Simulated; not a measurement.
## Is this Mg₂Cd₃S₅ structure a true minimum?

It was reached by relaxing an invented guess, and it needn't be the stable form of this composition.

The calculation used DFT PBE, scalar-relativistic, plane waves, PAW. Settings: cutoff 420 eV, Γ-centred mesh 10×10×10 on the computed 10-atom cell, Gaussian smearing of 0.02 eV; no spin polarisation.

The cell below (10 atoms, space group I4/mmm (No. 139)) is relaxed within its symmetry.

```cif
data_structure
_symmetry_space_group_name_H-M 'P 1'
_symmetry_Int_Tables_number 1
_cell_length_a 13.7954
_cell_length_b 13.7954
_cell_length_c 13.7954
_cell_angle_alpha 164.097
_cell_angle_beta 164.097
_cell_angle_gamma 22.564
_cell_volume 197.08
loop_
_atom_site_label
_atom_site_type_symbol
_atom_site_fract_x
_atom_site_fract_y
_atom_site_fract_z
_atom_site_occupancy
Mg1 Mg 0.70164 0.70164 0.00000 1
Mg2 Mg 0.29836 0.29836 0.00000 1
Cd1 Cd 0.10261 0.10261 0.00000 1
Cd2 Cd 0.50000 0.50000 0.00000 1
Cd3 Cd 0.89739 0.89739 0.00000 1
S1 S 0.60371 0.60371 0.00000 1
S2 S 0.00000 0.00000 0.00000 1
S3 S 0.39629 0.39629 0.00000 1
S4 S 0.79708 0.79708 0.00000 1
S5 S 0.20292 0.20292 0.00000 1
```

For the test it was strained at random (σ = 1.5 % a component), the atoms were moved at random (σ = 0.15 Å), and all was relaxed again on a coarse 4×4×4 mesh (in the run’s order of axes) with 0.10 eV smearing, with no symmetry imposed.

Question: Does it come back?

Answer: It returns, within 1 meV/atom of the unmoved cell on that mesh and with the same symmetry when read at 0.1 Å. So it is stable against the distortions that fit this cell and that this random move excites. Modes that don't fit the cell aren't tested.

Wall time of the runs with 10 atoms in the input, where recorded: PBE single point, 4.8 s; PBE cell relaxation (2 runs), 2.3 to 3 min each. They ran on 4 threads of Intel Xeon at 2.5 GHz (Skylake/Cascade Lake). Launch command: `dft run input.yaml --threads 4 --pin off --max-ram 8192MiB --backend cpu --events-out ev --progress --plain --runs-dir out`. This isn't a like-for-like benchmark. The hosts were shared with other jobs. The program was a development build.
